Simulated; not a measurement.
## Single run: HfNiSn

Run with:

```bash
dft run input.yaml --threads 1 --pin off --max-ram 2560MiB --backend cpu --events-out ev --progress --plain --runs-dir out
```

The input file (plane waves):

```yaml
crystal:
  lattice:
    - [4.442928, 0.0, 0.0]
    - [2.29946, 3.827175, 0.0]
    - [0.0, 0.0, 18.79006395]
  atoms:
    - { symbol: Hf, position: [0.410121, 0.390335, 0.50985053] }
    - { symbol: Sn, position: [0.077472, 0.064633, 0.45236674] }
    - { symbol: Ni, position: [0.692949, 0.77049, 0.54763326], spin: 1.0 }
kpoints:
  mp_grid: { grid: [5, 5, 1], shift: [0.5, 0.5, 0.0] }
magnetization:
  spin_polarized: true
scf:
  occupations: { method: fermi_dirac }
  max_iter: 5
hamiltonian:
  pseudopotentials: { kind: paw }
  xc: pbe
  hubbard: { sites: [{ species: Ni, l: d, u_eff: 6.19 }], projectors: atomic }
efield:
  axis: 3
  dipole_correction: true
  amplitude: -0.287
basis:
  ecutwfc: 420
output:
  forces: true
  stress: true
  eigenvalues: true
```

Origin of the cell: a slab in vacuum, so it need not be a known compound.

The smearing width isn't typed, so it takes its default of 0.1 eV.

Output (shortened):

```
Pseudopotentials: kind: paw
Pseudopotential: Hf, paw, valence charge 26, recommended cutoff 420 eV (normal), Hf.paw
Pseudopotential: Sn, paw, valence charge 14, recommended cutoff 420 eV (normal), Sn.paw
Pseudopotential: Ni, paw, valence charge 18, recommended cutoff 420 eV (normal), Ni.paw
Functional definition: PBE
  exchange = pbe_x(kappa = kappa, mu = beta*pi^2/3)
  correlation = pbe_c(beta = beta)
Crystal: 3 atoms, lattice volume = 319.504 Å³
Basis set: ecut = 420 eV, 6281 PW (Γ), exchange–correlation on 60×60×256 points (8 copies of the dense FFT grid, shifted against one another)
Bands: 36, of which v1, the nominal top of the filled ones, is band 29 counted from 1 (28 counted from 0)
Symmetry: 1 space group operations
k-points: 13 of 25 (time reversal used)
[… 7 lines left out …]
Initial density: superposition of atomic densities (neutral atoms: chi_scale 0, normalization atom, screened)
Starting moments: Σ|m| = 1 μB on 1 of 3 sites
Functional: x = pbe(κ = 0.804, μ = 0.219515), c = pbe(β = 0.066725)
SCF iter   1: F=—  HF=-27583.725667 eV  Δρ=6.58e-2  dr2=2.57e1  dr2_m=1.48e0  M=0.087 μB ∫|m|=0.144 μB  p=-0.117 e·Å  D=-6.61e-2 V/Å  ΔV_dip=1.24 eV  dr2_dipole=3.10e-1  V_vac-E_F(+/−)=4.79/8.25 eV
SCF iter   2: F=—  HF=-27580.962228 eV  Δρ=2.05e-2  dr2=2.60e0  dr2_m=1.62e-1  M=0.413 μB ∫|m|=0.593 μB  p=-0.117 e·Å  D=-6.61e-2 V/Å  ΔV_dip=1.24 eV  dr2_dipole=4.85e-3  V_vac-E_F(+/−)=4.47/7.93 eV  κ⁻¹=1.0e0(r=1)
SCF iter   3: F=—  HF=-27580.192278 eV  Δρ=1.60e-2  dr2=1.32e0  dr2_m=2.62e-1  M=0.286 μB ∫|m|=0.408 μB  p=-0.176 e·Å  D=-9.98e-2 V/Å  ΔV_dip=1.87 eV  dr2_dipole=2.76e-2  V_vac-E_F(+/−)=3.84/6.66 eV  κ⁻¹=5.8e-2(r=2)
SCF iter   4: F=—  HF=-27580.143034 eV  Δρ=7.82e-3  dr2=9.99e-1  dr2_m=1.38e-1  M=0.274 μB ∫|m|=0.410 μB  p=-0.041 e·Å  D=-2.34e-2 V/Å  ΔV_dip=0.44 eV  dr2_dipole=2.29e-1  V_vac-E_F(+/−)=2.78/7.04 eV  κ⁻¹=3.7e-2(r=3)
SCF iter   5: F=—  HF=-27580.060517 eV  Δρ=7.60e-3  dr2=1.22e-1  dr2_m=5.69e-2  M=0.314 μB ∫|m|=0.440 μB  p=-0.136 e·Å  D=-7.68e-2 V/Å  ΔV_dip=1.44 eV  dr2_dipole=1.06e-2  V_vac-E_F(+/−)=3.11/6.36 eV  κ⁻¹=2.4e-3(r=4)
Error: did not converge after 5 iterations: dr2 = 1.22e-1 (threshold 1.00e-7), under the density mixer `broyden`, which `scf.mixing.algorithm: auto` chose by the deck's other keys (type `scf. […]
Occupation matrices written to <dir>
```

**Question.** What went wrong?

**Answer.** It holds too few SCF iterations: `scf.max_iter` typed as 5. The calculation stopped without meeting its thresholds.

The run took 25 s of wall time on 1 CPU thread(s) of a shared host, from the program's own first density.
